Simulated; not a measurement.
## Li in Ni(111), 2x2: scattering by a point defect

How strong a scatterer is Li in Ni(111), 2x2, and does relaxation matter?

Main program and level: unnamed code; plane-wave DFT, PBE, PAW files, collinear spin; ballistic transport by layer matching (Landauer), zero bias; PAW set soft_1, in the first sound run; inputs show where later runs differ.

### Step 1. The structure

The cell holds 44 atoms: 43 Ni and 1 Li. Cell: a = 4.984 Å, b = 4.984 Å, c = 22.427 Å, α = 86.8°, β = 93.2°, γ = 120.0°. It derives from Ni. Regions: lead, 24 atoms (24 Ni); scattering region, 20 atoms (19 Ni and 1 Li). The structure is stacked along c, and the current runs across the ab planes.

### Step 2. Transmission at ideal sites

The defect sits in one plane of the supercell, all atoms on ideal sites; the layers about the cell's end are the lead. The mesh across the current, 12×12, is finer than the density's, because channels open and close sharply across the zone. Energies from -0.1 to 0.1 eV in steps of 0.05 eV are too few for the program's thermal sum, so it prints no conductance; for a metal the transmission near the Fermi level serves, at a fraction of the cost.

Input file input.yaml:

```yaml
crystal:
  lattice:
    - [4.9836885938, 0.0, 0.0]
    - [-2.4918442969, 4.3160009268, 0.0]
    - [-1.2459221485, 0.7193334878, 22.3804058349]
  atoms:
    - { symbol: Ni, position: [0.0075757576, 0.9924242424, 0.0454545455], spin: 1.0 }
    - { symbol: Ni, position: [0.0075757576, 0.4924242424, 0.0454545455], spin: 1.0 }
    - { symbol: Ni, position: [0.5075757576, 0.9924242424, 0.0454545455], spin: 1.0 }
    - { symbol: Ni, position: [0.5075757576, 0.4924242424, 0.0454545455], spin: 1.0 }
    - { symbol: Ni, position: [0.1893939394, 0.3106060606, 0.1363636364], spin: 1.0 }
    - { symbol: Ni, position: [0.1893939394, 0.8106060606, 0.1363636364], spin: 1.0 }
    - { symbol: Ni, position: [0.6893939394, 0.3106060606, 0.1363636364], spin: 1.0 }
    - { symbol: Ni, position: [0.6893939394, 0.8106060606, 0.1363636364], spin: 1.0 }
    - { symbol: Ni, position: [0.3712121212, 0.1287878788, 0.2272727273], spin: 1.0 }
    - { symbol: Ni, position: [0.3712121212, 0.6287878788, 0.2272727273], spin: 1.0 }
    - { symbol: Ni, position: [0.8712121212, 0.1287878788, 0.2272727273], spin: 1.0 }
    - { symbol: Ni, position: [0.8712121212, 0.6287878788, 0.2272727273], spin: 1.0 }
    - { symbol: Ni, position: [0.053030303, 0.946969697, 0.3181818182], spin: 1.0 }
    - { symbol: Ni, position: [0.053030303, 0.446969697, 0.3181818182], spin: 1.0 }
    - { symbol: Ni, position: [0.553030303, 0.946969697, 0.3181818182], spin: 1.0 }
    - { symbol: Ni, position: [0.553030303, 0.446969697, 0.3181818182], spin: 1.0 }
    - { symbol: Ni, position: [0.2348484848, 0.2651515152, 0.4090909091], spin: 1.0 }
    - { symbol: Ni, position: [0.2348484848, 0.7651515152, 0.4090909091], spin: 1.0 }
    - { symbol: Ni, position: [0.7348484848, 0.2651515152, 0.4090909091], spin: 1.0 }
    - { symbol: Ni, position: [0.7348484848, 0.7651515152, 0.4090909091], spin: 1.0 }
    - { symbol: Li, position: [0.4166666667, 0.0833333333, 0.5] }
    - { symbol: Ni, position: [0.4166666667, 0.5833333333, 0.5], spin: 1.0 }
    - { symbol: Ni, position: [0.9166666667, 0.0833333333, 0.5], spin: 1.0 }
    - { symbol: Ni, position: [0.9166666667, 0.5833333333, 0.5], spin: 1.0 }
    - { symbol: Ni, position: [0.0984848485, 0.9015151515, 0.5909090909], spin: 1.0 }
    - { symbol: Ni, position: [0.0984848485, 0.4015151515, 0.5909090909], spin: 1.0 }
    - { symbol: Ni, position: [0.5984848485, 0.9015151515, 0.5909090909], spin: 1.0 }
    - { symbol: Ni, position: [0.5984848485, 0.4015151515, 0.5909090909], spin: 1.0 }
    - { symbol: Ni, position: [0.2803030303, 0.2196969697, 0.6818181818], spin: 1.0 }
    - { symbol: Ni, position: [0.2803030303, 0.7196969697, 0.6818181818], spin: 1.0 }
    - { symbol: Ni, position: [0.7803030303, 0.2196969697, 0.6818181818], spin: 1.0 }
    - { symbol: Ni, position: [0.7803030303, 0.7196969697, 0.6818181818], spin: 1.0 }
    - { symbol: Ni, position: [0.4621212121, 0.0378787879, 0.7727272727], spin: 1.0 }
    - { symbol: Ni, position: [0.4621212121, 0.5378787879, 0.7727272727], spin: 1.0 }
    - { symbol: Ni, position: [0.9621212121, 0.0378787879, 0.7727272727], spin: 1.0 }
    - { symbol: Ni, position: [0.9621212121, 0.5378787879, 0.7727272727], spin: 1.0 }
    - { symbol: Ni, position: [0.1439393939, 0.8560606061, 0.8636363636], spin: 1.0 }
    - { symbol: Ni, position: [0.1439393939, 0.3560606061, 0.8636363636], spin: 1.0 }
    - { symbol: Ni, position: [0.6439393939, 0.8560606061, 0.8636363636], spin: 1.0 }
    - { symbol: Ni, position: [0.6439393939, 0.3560606061, 0.8636363636], spin: 1.0 }
    - { symbol: Ni, position: [0.3257575758, 0.1742424242, 0.9545454545], spin: 1.0 }
    - { symbol: Ni, position: [0.3257575758, 0.6742424242, 0.9545454545], spin: 1.0 }
    - { symbol: Ni, position: [0.8257575758, 0.1742424242, 0.9545454545], spin: 1.0 }
    - { symbol: Ni, position: [0.8257575758, 0.6742424242, 0.9545454545], spin: 1.0 }
magnetization:
  spin_polarized: true
kpoints:
  mp_grid: { grid: [5, 5, 1] }
hamiltonian:
  xc: pbe
  pseudopotentials: { kind: paw, paw: { folder: soft_1 } }
scf:
  occupations: { method: fermi_dirac, width: 0.1 }
output:
  transmission: { leads: [[0, 4]], kmesh: [12, 12], e_range: [-0.1, 0.1], de: 0.05 }
  write_potential: true
  write_density: true
  volumetric_format: npy
  elf: true
```

Run with:

```console
$ dft run input.yaml --threads 4 --pin off --max-ram 15360MiB --backend cpu --events-out ev --progress --plain --runs-dir out
```

Numbers of over 12 decimals in the logs are rounded to 6 here.

Log:

```text
Engine: dft, aarch64-unknown-linux-gnu
Pseudopotentials: kind: paw
Pseudopotential: Ni, paw, valence charge 18, recommended cutoff 420 eV (normal), soft_1/Ni.paw
Pseudopotential: Li, paw, valence charge 3, recommended cutoff 420 eV (normal), soft_1/Li.paw
Functional definition: PBE
  parameter kappa = 0.804
  parameter beta = 0.066725
  exchange = pbe_x(kappa = kappa, mu = beta*pi^2/3)
  correlation = pbe_c(beta = beta)
Crystal: 44 atoms, lattice volume = 481.394 Å³
Basis set: ecut = 420 eV, 9399 PW (Γ)
Bands: 492, of which v1, the nominal top of the filled ones, is band 389 counted from 1 (388 counted from 0)
Symmetry: 4 space group operations
Space group: C2/m (ITA 12), of the structure as read, at distance tolerance 7.8e-5 Å
Magnetic group: BNS 12.58 (UNI 65), of the structure as read, at distance tolerance 7.8e-5 Å
k-points: 9 of 25
Non-local potential: Ni, projectors of the file, l = 0: 3, l = 1: 2, l = 2: 3, l = 3: 1
Non-local potential: Li, projectors of the file, l = 0: 3, l = 1: 2, l = 2: 1
PAW form: soft (Blöchl's): semilocal exchange-correlation on the pseudo side does not see the compensation charge
PAW one-centre angular grid: Ni, 590 points (default); XC on 64 Gauss nodes
PAW one-centre angular grid: Li, 110 points (default); XC on 96 Gauss nodes
Initial density: superposition of atomic densities (chi_scale 0.1, normalization cell, long waves kept (reshape's long-wave potential 0.86 eV rms))
Starting moments: Σ|m| = 43 μB on 43 of 44 sites
Initial wavefunctions: pseudopotential atomic-orbital guess
Functional: x = pbe(κ = 0.804, μ = 0.219515), c = pbe(β = 0.066725)
SCF iter   1: F=—  HF=-251292.712572 eV  |F-HF|=—  |Δ(HF+E_count)|=         —  Δρ=1.02e-1 (↑5.34e-2 ↓1.02e-1)  dr2=7.14e2  dr2_m=1.30e1  M=34.886 μB ∫|m|=37.196 μB  β_m=0.30  ethr=3.10e-3  ⟨swp⟩=4.7  Hψ=27116  notcnv=0  defer=436
Mixer restart at iter 1: flushing history
preconditioner: auto → Kerker (q_TF=auto, 2.955 Å⁻¹)  [metal: Δε(μ)=0.002 eV  Ē_g=8.658 eV  σ=0.100 eV  W_gap=0.01  n_scr=214 (ndim 8)  ℏωp=35.1 eV  f_vac=0.000  D(μ)=60.58/eV (n_scr^D=882)]
spin=Collinear: Kerker preconditioning applied to the charge; magnetization (m = ρ↑ − ρ↓) channel mixes plain (no charge-response kernel on spin).
SCF iter   2: F=—  HF=-251289.407458 eV  |F-HF|=—  |Δ(HF+E_count)|=    3.31e0  Δρ=3.99e-2 (↑2.88e-2 ↓3.99e-2)  dr2=3.55e2  dr2_m=4.22e0  M=32.556 μB ∫|m|=35.249 μB  β_m=0.37  ethr=3.10e-3  ⟨swp⟩=2.7  Hψ=13848  notcnv=0  defer=1114
SCF iter   3: F=—  HF=-251307.157525 eV  |F-HF|=—  |Δ(HF+E_count)|=    1.78e1  Δρ=2.75e-2 (↑1.16e-2 ↓2.75e-2)  dr2=2.37e2  dr2_m=9.16e-1  M=30.192 μB ∫|m|=33.527 μB  β_m=0.39  ethr=3.10e-3  ⟨swp⟩=2.2  Hψ=10762  notcnv=0  defer=1126
SCF iter   4: F=—  HF=-251312.127958 eV  |F-HF|=—  |Δ(HF+E_count)|=    4.97e0  Δρ=5.51e-2 (↑1.91e-2 ↓5.51e-2)  dr2=5.64e0  dr2_m=5.35e0  M=26.753 μB ∫|m|=30.874 μB  β_m=0.40  ethr=3.10e-3  ⟨swp⟩=2.9  Hψ=11353  notcnv=0  defer=1127
SCF iter   5: F=—  HF=-251315.289983 eV  |F-HF|=—  |Δ(HF+E_count)|=    3.16e0  Δρ=2.52e-2 (↑2.52e-2 ↓2.00e-2)  dr2=3.73e1  dr2_m=4.89e-1  M=27.688 μB ∫|m|=31.527 μB  β_m=0.49  ethr=7.26e-4  ⟨swp⟩=3.0  Hψ=17875  notcnv=0  defer=1210
SCF iter   6: F=—  HF=-251313.956513 eV  |F-HF|=—  |Δ(HF+E_count)|=    1.33e0  Δρ=1.09e-2 (↑7.51e-3 ↓1.09e-2)  dr2=9.74e-1  dr2_m=3.49e-1  M=28.413 μB ∫|m|=32.099 μB  β_m=0.61  ethr=7.26e-4  ⟨swp⟩=2.2  Hψ=11163  notcnv=0  defer=1194
SCF iter   7: F=—  HF=-251314.098854 eV  |F-HF|=—  |Δ(HF+E_count)|=   1.42e-1  Δρ=4.07e-3 (↑2.68e-3 ↓4.07e-3)  dr2=6.81e-1  dr2_m=8.84e-3  M=28.349 μB ∫|m|=32.113 μB  β_m=0.67  ethr=1.25e-4  ⟨swp⟩=2.1  Hψ=11232  notcnv=0  defer=1186
SCF iter   8: F=—  HF=-251314.143915 eV  |F-HF|=—  |Δ(HF+E_count)|=   4.51e-2  Δρ=3.83e-3 (↑1.75e-3 ↓3.83e-3)  dr2=2.66e-1  dr2_m=6.71e-3  M=28.246 μB ∫|m|=32.027 μB  β_m=0.56  ethr=8.76e-5  ⟨swp⟩=2.0  Hψ=10336  notcnv=0  defer=1181
SCF iter   9: F=—  HF=-251314.145164 eV  |F-HF|=—  |Δ(HF+E_count)|=   1.25e-3  Δρ=1.75e-3 (↑6.65e-4 ↓1.75e-3)  dr2=4.89e-2  dr2_m=1.99e-3  M=28.208 μB ∫|m|=31.993 μB  β_m=0.54  ethr=3.42e-5  ⟨swp⟩=2.0  Hψ=9541  notcnv=0  defer=1181
[...]
SCF iter  17: F=—  HF=-251314.146324 eV  |F-HF|=—  |Δ(HF+E_count)|=   9.00e-7  Δρ=1.12e-5 (↑7.83e-6 ↓1.12e-5)  dr2=1.37e-6  dr2_m=9.52e-8  M=28.179 μB ∫|m|=31.973 μB  β_m=0.70  ethr=1.24e-9  ⟨swp⟩=2.1  Hψ=12719  notcnv=0  defer=1181
SCF iter  18: F=—  HF=-251314.146324 eV  |F-HF|=—  |Δ(HF+E_count)|=   1.95e-7  Δρ=1.62e-5 (↑3.84e-6 ↓1.62e-5)  dr2=2.25e-6  dr2_m=2.30e-7  M=28.179 μB ∫|m|=31.973 μB  β_m=0.85  ethr=1.77e-10  ⟨swp⟩=2.0  Hψ=12409  notcnv=0  defer=1181
SCF iter  19: F=—  HF=-251314.146324 eV  |F-HF|=—  |Δ(HF+E_count)|=   1.65e-7  Δρ=1.34e-5 (↑7.75e-6 ↓1.34e-5)  dr2=1.48e-6  dr2_m=4.78e-8  M=28.179 μB ∫|m|=31.972 μB  β_m=0.66  ethr=1.77e-10  ⟨swp⟩=2.0  Hψ=12648  notcnv=0  defer=1181
SCF iter  20: F=—  HF=-251314.146324 eV  |F-HF|=—  |Δ(HF+E_count)|=   2.15e-7  Δρ=6.66e-6 (↑2.53e-6 ↓6.66e-6)  dr2=7.84e-7  dr2_m=2.49e-8  M=28.179 μB ∫|m|=31.972 μB  β_m=0.53  ethr=1.77e-10  ⟨swp⟩=2.0  Hψ=12000  notcnv=0  defer=1181
SCF iter  21: F=—  HF=-251314.146324 eV  |F-HF|=—  |Δ(HF+E_count)|=   2.30e-8  Δρ=4.91e-6 (↑1.23e-6 ↓4.91e-6)  dr2=5.56e-7  dr2_m=1.91e-8  M=28.179 μB ∫|m|=31.973 μB  β_m=0.47  ethr=1.01e-10  ⟨swp⟩=1.0  Hψ=8856  notcnv=0  defer=1181
SCF iter  22: F=—  HF=-251314.146324 eV  |F-HF|=—  |Δ(HF+E_count)|=   2.62e-9  Δρ=2.12e-6 (↑8.03e-7 ↓2.12e-6)  dr2=1.31e-7  dr2_m=5.20e-9  M=28.179 μB ∫|m|=31.973 μB  β_m=0.61  ethr=7.16e-11  ⟨swp⟩=1.0  Hψ=8856  notcnv=0  defer=1181
SCF iter  23: F=—  HF=-251314.146324 eV  |F-HF|=—  |Δ(HF+E_count)|=   1.48e-9  Δρ=1.88e-6 (↑8.18e-7 ↓1.88e-6)  dr2=1.02e-7  dr2_m=2.23e-9  M=28.179 μB ∫|m|=31.973 μB  β_m=0.53  ethr=1.69e-11  ⟨swp⟩=1.0  Hψ=8856  notcnv=0  defer=1181
SCF iter  24: F=—  HF=-251314.146324 eV  |F-HF|=—  |Δ(HF+E_count)|=  3.49e-10  Δρ=3.72e-6 (↑8.54e-7 ↓3.72e-6)  dr2=4.48e-7  dr2_m=9.71e-9  M=28.179 μB ∫|m|=31.972 μB  β_m=0.49  ethr=1.31e-11  ⟨swp⟩=1.1  Hψ=8857  notcnv=0  defer=1181
SCF iter  25: F=—  HF=-251314.146324 eV  |F-HF|=—  |Δ(HF+E_count)|=  2.33e-10  Δρ=3.59e-6 (↑7.38e-7 ↓3.59e-6)  dr2=2.84e-7  dr2_m=9.59e-9  M=28.179 μB ∫|m|=31.972 μB  β_m=0.46  ethr=1.31e-11  ⟨swp⟩=1.0  Hψ=8856  notcnv=0  defer=1181
SCF iter  26: F=-251314.146324 eV  HF=-251314.146324 eV  |F-HF|=4.20e-8  |Δ(HF+E_count)|=   1.89e-9  Δρ=1.11e-6 (↑4.13e-7 ↓1.11e-6)  dr2=4.25e-8  dr2_m=6.05e-10  M=28.179 μB ∫|m|=31.972 μB  ethr=1.29e-11  ⟨swp⟩=7.3  Hψ=34681  notcnv=0
SCF 1 converged in 26 iterations: F = -251314.146324 eV  dr2 = 4.25e-8
  greatest PAW one-centre occupation: 1.001 electrons in one spin orbital (limit 2), on the Ni atom at site 21 (counted from 0), in its partial waves of l = 1
transmission: 254 of 2494 steps passed
transmission: 502 of 2494 steps passed
[...]
transmission: 2494 of 2494 steps passed
SCF converged after 26 iterations
Magnetization: 28.1788 μB (402.5894 up, 374.4106 down)
Absolute magnetization: 32.0136 μB (∫|ρ↑−ρ↓|, with the PAW one-centre terms)
Spin contamination: 0.3208 ħ² per cell (⟨S²⟩ above its minimum at these occupations)
Per-site moments (μB) at R_I (Å): [(0.706124, 1.027886), (0.704854, 1.027886), (0.707550, 1.027886), (0.706124, 1.027886), (0.708344, 1.027886), (0.707643, 1.027886), (0.707643, 1.027886), (0.699445, 1.027886), (0.701110, 1.027886), (0.709666, 1.027886), (0.709666, 1.027886), (0.709659, 1.027886), (0.696609, 1.027886), (0.722379, 1.027886), (0.696048, 1.027886), (0.696609, 1.027886), (0.669117, 1.027886), (0.667988,  [...]
Free energy (F): -251314.146324 eV
Harris-Foulkes:  -251314.146324 eV  (|F-HF|=4.20e-8)
Internal energy: -251311.977370 eV  (E = F + TS)
E sigma→0 (E₀):  -251313.061847 eV
Entropy (-TS):   -2.168954 eV (-49.294 meV/atom)
Fermi energy:    17.461089 eV
--- Per-component energies (eV) ---
  E_band       = -12795.595352
  E_kinetic    = 14597.381976
  E_local      = -122982.060322  (includes V_loc(G=0)·N_el)
  E_nonlocal   = -5072.500983
  E_hartree    = 66332.787897
  E_xc         = -4859.281678
  E_vxc        = -6269.421470  (∫ρ·V_xc dr)
  E_paw        = -71242.644019  (= ΣΔE_a)
  E_vpaw       = -25734.637387  (= ΣTr[D̂ρ^β])
  E_aug_tail   = 0.047796  (compensation charges beyond the density's cutoff)
  E_ewald      = -128085.708037
  E_smearing   = -2.168954  (= −TS)
  E_closure    = 0.000000  (closes the sum)
  Σ components = -251314.146324   (vs F -251314.146324, Δ=0.00e0)
--- Band table (eV; the first three rows and the last of 18) ---
  k-point 0 ↑: bands = [... 385 lower, 16.9087, 16.9105, 16.9205, 16.9277, 16.9337, 16.9379, 16.9465, 16.9477, ... 99 higher]
  k-point 1 ↑: bands = [... 385 lower, 16.8427, 16.8536, 16.8594, 16.8742, 16.8783, 16.9018, 16.9212, 16.9331, ... 99 higher]
  k-point 2 ↑: bands = [... 385 lower, 16.8226, 16.8332, 16.8435, 16.8516, 16.8533, 16.8662, 16.8794, 16.8917, ... 99 higher]
  k-point 8 ↓: bands = [... 385 lower, 17.6347, 17.6417, 17.6434, 17.6812, 17.6843, 17.6909, 17.7030, 17.7185, ... 99 higher]
--- Transmission ---
  basis      : 199 plane waves across, 29 finite elements along
  points     : 43, standing for a mesh of 12 x 12
  energies   : 5 from -0.100000 to 0.100000 eV about the Fermi level, 0.050000 eV apart; the leads are filled to 0.000000 eV, and channels, transmission and decay are at 0.000000 eV
  crystal 0  : Ni4, at the sites [0, 4], period 2.0346 Å, over 20.35 Å; its Hamiltonian steps by up to 1.2 meV
    offset         : up to 0.0000 Å between an atom of the period and one for which it stands
    channels       : 2.604167e0 up, 6.930556e0 down
    conductance    : none, the energies end too early or step too widely for 300 K: set another output.transmission.e_range or a lower de, or, where they end at an eighth of basis.ecutwfc, a higher one
  junction   : crystal 0 to crystal 0, 0.69 to 21.04 Å
    transmission   : 2.385614e0 up, 4.496449e0 down
    conductance    : none, the energies end too early or step too widely for 300 K: set another output.transmission.e_range or a lower de, or, where they end at an eighth of basis.ecutwfc, a higher one
```

Wall time 16 min (4 threads of Arm Neoverse V1, shared host); peak memory 6.1 GiB; 62 min of CPU time.

The column dr2 measures how far the density is from self-consistency, as an energy; F and HF (Harris–Foulkes) agree once it is small.

This step gave:

```
free energy                  : -251314.1463 eV
energy at zero smearing      : -251313.0618 eV
Fermi energy                 : 17.46 eV
magnetization                : 28.18 μB
absolute magnetization       : 32.01 μB
cell area                    : 21.51 Å²
transmission, spin up        : 2.386
transmission, spin down      : 4.496
open channels, spin up       : 2.604
open channels, spin down     : 6.931
step of the lead's potential : 1.2 meV
```

Per spin. The transmission, zone mean by energy, zero at the Fermi level:

| energy (eV) | T up | T down |
| --- | --- | --- |
| -0.1000 | 2.15 | 4.12 |
| -0.0500 | 2.31 | 4.35 |
| 0.0000 | 2.39 | 4.50 |
| 0.0500 | 2.41 | 4.35 |
| 0.1000 | 2.45 | 4.44 |

Per spin. Table of open channels, zone mean by energy, zero at the Fermi level:

| energy (eV) | lead up | lead down |
| --- | --- | --- |
| -0.1000 | 2.44 | 6.53 |
| -0.0500 | 2.52 | 6.49 |
| 0.0000 | 2.60 | 6.93 |
| 0.0500 | 2.60 | 6.86 |
| 0.1000 | 2.69 | 7.16 |

Transmission over k1 and k2. At 0.0000 eV from the Fermi level, spin up.

Ten even steps from '_' (1.90) to '@' (3.69):
```
______====______==++++==
==______..______==++++++
++==____::::____==++++++
====..::__++__::..======
______::++@@@@++::______
__________@@++@@________
________::++@@@@++::____
========..::__++__::..==
++++++++==____::::____==
==++++++==______..______
__==++++==______====____
____==++==______==++==__
```
Columns: k1 (b1) from -0.5 to 0.417; rows upwards: k2 (b2) from -0.5 to 0.417.

Open channels over k1 and k2. At 0.0000 eV from the Fermi level, spin up.

Values, 12 rows by 12 columns:
```
2.00 2.00 2.00 3.00 3.00 2.00 2.00 2.00 3.00 3.00 3.00 3.00
3.00 2.00 2.00 2.00 3.00 2.00 2.00 2.00 3.00 3.00 3.00 3.00
3.00 3.00 2.00 2.00 3.00 3.00 2.00 2.00 3.00 3.00 3.00 3.00
3.00 3.00 3.00 3.00 2.00 3.00 2.00 3.00 3.00 3.00 3.00 3.00
2.00 2.00 2.00 3.00 3.00 4.00 4.00 3.00 3.00 2.00 2.00 2.00
2.00 2.00 2.00 2.00 2.00 4.00 3.00 4.00 2.00 2.00 2.00 2.00
2.00 2.00 2.00 2.00 3.00 3.00 4.00 4.00 3.00 3.00 2.00 2.00
3.00 3.00 3.00 3.00 3.00 3.00 2.00 3.00 2.00 3.00 3.00 3.00
3.00 3.00 3.00 3.00 3.00 2.00 2.00 3.00 3.00 2.00 2.00 3.00
3.00 3.00 3.00 3.00 3.00 2.00 2.00 2.00 3.00 2.00 2.00 2.00
2.00 3.00 3.00 3.00 3.00 2.00 2.00 2.00 3.00 3.00 2.00 2.00
2.00 2.00 3.00 3.00 3.00 2.00 2.00 2.00 3.00 3.00 3.00 2.00
```
Columns: k1 (b1) from -0.5 to 0.417; rows upwards: k2 (b2) from -0.5 to 0.417.

Transmission over k1 and k2. At 0.0000 eV from the Fermi level, spin down.

Ten even steps from '_' (3.05) to '@' (5.92):
```
======++++========@@@@==
====++++::++++====@@%%@@
@@++++--====--++++@@@@@@
==++::==__--__==::++====
====++==--****--==++====
====++--__******__--++==
======++==--****--==++==
======++::==__--__==::++
@@@@@@@@++++--====--++++
==@@%%@@====++++::++++==
====@@@@========++++====
======@@==========@@====
```
Columns: k1 (b1) from -0.5 to 0.417; rows upwards: k2 (b2) from -0.5 to 0.417.

Open channels over k1 and k2. At 0.0000 eV from the Fermi level, spin down.

Ten even steps from '_' (4.0) to '@' (10.0):
```
------****--------%%%%--
------++**++------%%%%%%
@@**++--++++--++**@@%%%%
--****++__++__++****----
----++++++****++++++----
--------__******__------
------++++++****++++++--
------****++__++__++****
@@%%%%@@**++--++++--++**
--%%%%%%------++**++----
----%%%%--------****----
------@@----------@@----
```
Columns: k1 (b1) from -0.5 to 0.417; rows upwards: k2 (b2) from -0.5 to 0.417.

Spin density in the ca plane at fractional y = 0.038, with atoms of Ni and Li within 0.2 Å of it.

Values in e/Å³, 7 rows by 16 columns, each cell a mean:
```
0.0 0.1 0.1 0.0 0.0 0.0 0.0 0.2 0.7 0.0 0.0 0.0 0.0 0.1 0.9 0.0
0.0 0.1 0.1 0.0 0.0 0.0 0.0 0.0 0.1 0.0 0.0 0.0 0.0 0.0 0.0 0.0
0.0 0.0 0.0 0.1 0.2 0.0 0.0 0.0 0.0 0.0 0.1 0.0 0.0 0.0 0.1 0.0
0.0 0.0 0.0 0.0 0.1 0.0 0.0 0.0 0.0 0.0 0.0 0.0 0.0 0.1 1.2 0.0
0.0 0.2 0.2 0.0 0.0 0.0 0.0 0.0 0.0 0.0 0.0 0.0 0.0 0.0 0.2 0.0
0.0 0.0 0.0 0.1 0.1 0.0 0.0 0.0 0.0 0.0 0.1 0.0 0.0 0.0 0.0 0.0
0.0 0.0 0.0 0.1 0.2 0.0 0.0 0.0 0.0 0.0 0.0 0.0 0.0 0.0 0.5 0.0
```
Columns run along c (16.0 Å, from fractional 0.14 to 0.86 of the cell), rows up along a (5.0 Å). Atoms in or near the plane, at fractional coordinates: Li at (0.50, 0.42), Ni at (0.50, 0.92), Ni at (0.77, 0.46), Ni at (0.77, 0.96).

(Part 1 of 3 ends here.)

[Logs are printed without paths, hosts, clocks, repeated set-up lines and the standing remarks that a program may print on its own settings, such as how far it seeks lower states.]

[Hosts, paths, dates, database ids (printed as entryN), source tags and the programs' standing remarks are cut or masked in the printed files.]
